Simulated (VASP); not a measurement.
# Al₁₂N, harmonic vibrations of an adsorbate: which settings are enough?

Al₁₂N, slab, 13 atoms in the cell. PBE, harmonic vibrations; PAW potentials Al, N (PBE set). VASP 6.6.1.

Wanted: frequencies followed through the series within 15 cm⁻¹.

Atoms left free: the adsorbate.

Frequencies followed through the series: the series on displacements ran at EDIFF 1e-05, whose force noise it holds too.

The series start from Electronic threshold EDIFF (eV): 1e-6; Force threshold of the relaxation (eV/Å): -0.02; Displacement POTIM (Å): 0.015; Displacements per direction (NFREE): 2. Each series keeps the choices made before it, and each single choice may use up half of a tolerance. Times cover all steps of a run.

## Electronic threshold EDIFF (eV)

| Electronic threshold EDIFF (eV) | Frequencies followed through the series, largest deviation (cm⁻¹) | Time (s) |
|---|---|---|
| 0.0001 | 17 | 420 |
| 1e-5 | 3 | 433 |
| 1e-6 | 2 | 461 |
| 1e-7 (reference) | 0 | 475 |

Chosen: 1e-5, the loosest value from which every tighter one stays within half of the tolerance.

## Force threshold of the relaxation (eV/Å)

| Force threshold of the relaxation (eV/Å) | Frequencies followed through the series, largest deviation (cm⁻¹) |
|---|---|
| -0.1 | 4 |
| -0.05 | 3 |
| -0.02 | 0 |
| -0.01 (reference) | 0 |

Chosen: -0.1.

## Displacement POTIM (Å)

| Displacement POTIM (Å) | Frequencies followed through the series, largest deviation (cm⁻¹) |
|---|---|
| 0.015 | 0 |
| 0.005 | 16 |
| 0.04 | 3 |

Chosen: 0.015.

## Displacements per direction (NFREE)

| Displacements per direction (NFREE) | Frequencies followed through the series, largest deviation (cm⁻¹) |
|---|---|
| 1 | 13 |
| 2 | 1 |
| 4 (reference) | 0 |

Chosen: 2.

## All choices together

| Input | Frequencies followed through the series, largest deviation (cm⁻¹) |
|---|---|
| program defaults (naive) | 10 |
| chosen settings | 6 |
| reference settings throughout | 0 |

The tolerance is met.

Values of the reference run: Frequencies followed through the series: 576.3, 576.1, 444.1 cm⁻¹.

## The input

INCAR.step1:
```
SYSTEM = Al12N
PREC     = Accurate       ! precision mode
ENCUT    = 400            ! plane-wave cutoff, eV
EDIFF    = 1E-7           ! SCF threshold, eV
ISMEAR   = 1              ! smearing method
SIGMA    = 0.1            ! smearing width, eV
LREAL    = .False.        ! projectors in reciprocal space
LASPH    = .True.         ! aspherical terms in the spheres
NELM     = 100            ! most SCF steps
ALGO     = Normal         ! electronic algorithm
LWAVE    = .False.        ! write WAVECAR
LCHARG   = .False.        ! write CHGCAR
KPAR     = 2            
IBRION   = 2              ! ionic algorithm
NSW      = 100            ! ionic steps
ISIF     = 2              ! what is computed and relaxed
EDIFFG   = -0.1           ! ionic threshold
POTIM    = 0.5            ! step
```

INCAR.step2, as INCAR.step1 but for:
```
- EDIFF = 1E-7
- IBRION = 2
- NSW = 100
- ISIF = 2
- EDIFFG = -0.1
- POTIM = 0.5
+ EDIFF = 1E-5
+ IBRION = 5
+ NFREE = 2
+ POTIM = 0.015
+ NSW = 1
```

KPOINTS:
```
k-points
0
Gamma
  4 4 1
```

POSCAR.step1:
```
Al12N
1.0
    5.6249107030      0.0000000000      0.0000000000
    2.8124553515      4.8713155628      0.0000000000
    0.0000000000      0.0000000000     20.0368500000
Al N
12 1
Selective dynamics
Direct
    0.0000000000      0.0000000000      0.2994482666  F F F
    0.5000000000      0.0000000000      0.2994482666  F F F
    0.0000000000      0.5000000000      0.2994482666  F F F
    0.5000000000      0.5000000000      0.2994482666  F F F
   -0.1666666667      0.3333333333      0.4208957496  T T T
    0.3333333333      0.3333333333      0.4208957496  T T T
   -0.1666666667      0.8333333333      0.4208957496  T T T
    0.3333333333      0.8333333333      0.4208957496  T T T
    0.0000000000      0.0000000000      0.5423432326  T T T
    0.5000000000      0.0000000000      0.5423432326  T T T
    0.0000000000      0.5000000000      0.5423432326  T T T
    0.5000000000      0.5000000000      0.5423432326  T T T
    0.1666666667      0.1666666667      0.5934780360  T T T
```

POSCAR.step2:
```
Al12N
1.0
    5.6249107030      0.0000000000      0.0000000000
    2.8124553515      4.8713155628      0.0000000000
    0.0000000000      0.0000000000     20.0368500000
Al N
12 1
Selective dynamics
Direct
    0.0000000000      0.0000000000      0.2994482666  F F F
    0.5000000000      0.0000000000      0.2994482666  F F F
    0.0000000000      0.5000000000      0.2994482666  F F F
    0.5000000000      0.5000000000      0.2994482666  F F F
    0.8394634349      0.3302682825      0.4220720708  F F F
    0.3302682825      0.3302682825      0.4220720708  F F F
    0.8333333333      0.8333333333      0.4231549482  F F F
    0.3302682825      0.8394634349      0.4220720708  F F F
    0.9959856060      0.9959856060      0.5490999554  F F F
    0.5080287879      0.9959856060      0.5490999554  F F F
    0.9959856060      0.5080287879      0.5490999554  F F F
    0.5000000000      0.5000000000      0.5309133587  F F F
    0.1666666667      0.1666666667      0.5888833729  T T T
```

Commands (each step's output is kept before the next begins):
```
cat potpaw_PBE.64/Al/POTCAR potpaw_PBE.64/N/POTCAR > POTCAR
cp INCAR.step1 INCAR
cp POSCAR.step1 POSCAR
mpirun -np 4 vasp_std > vasp.out
# POSCAR: the relaxed cell, only the named atoms free
cp INCAR.step2 INCAR
cp POSCAR.step2 POSCAR
mpirun -np 4 vasp_std > vasp.out
```

The naive input happens to agree within the tolerance here, in 423 s.

Limits: the slab is thin and the surface cell small, so the value carries both errors.

The chosen input took VASP 6.6.1 305 s on 4 cores (Intel Xeon 6975P-C (Granite Rapids)), a shared host.

## An input that fails: forces noisier than the displacements they should show

It runs to its end, but against the unchanged starting input it is off by 48 cm⁻¹ in the frequencies followed through the series.

Changes against the starting input:
```
(step 2)
- EDIFF = 1e-06
+ EDIFF = 0.01
```
